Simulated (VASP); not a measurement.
Crystal: DyN.

```
Dy N
1.0
     0.00000    2.45250    2.45250
     2.45250    0.00000    2.45250
     2.45250    2.45250    0.00000
Dy N
1 1
Cartesian
  2.4525 2.4525 2.4525
  0.0000 0.0000 0.0000
```

The cell comes from a database or a generator and needn't be the stable form of this composition.

Base run:

- Program: VASP 6.6.1
- Functional: PBEsol
- Potentials or basis: VASP PAW PBE potentials, release 64 (Dy, N)
- Cutoff: 520 eV
- k mesh: 7 × 7 × 7
- Occupations: gaussian, width 0.05 eV
- Spin: collinear spin, ferromagnetic start
- Starting moments: [5.0, 0.0] μB
- Hubbard terms: Dy f U = 8 eV

Its results: band gap on the k mesh none (metal or under the smearing width); pressure -2.8 GPa; net moment 4.98 μB per cell.

Task: The run is repeated on the same cell with these changes: spin from collinear spin, ferromagnetic start to collinear spin, zero start; moments at the start from [5.0, 0.0] to [0.0, 0.0]. What comes out?

Result: Band gap on the k mesh none (metal or under the smearing width); pressure -5.8 GPa; net moment 0.00 μB per cell.

Caveats: the magnetic or orbital state may not be the lowest; the PAW data sets were made with another functional, which shifts forces and pressure a little; spin-orbit coupling is left out, which moves the levels of the heavy elements.

Timing: of two timed runs behind this (PBEsol+U single point; inputs of 2 atoms), the shorter took 2.4 min of wall time and the longer 3.6 min, on one MPI rank of AMD EPYC 7R43 (Zen 3). Launch command: `mpirun -np 1 vasp_std > vasp.out`. The hosts were shared, so the times are rough.
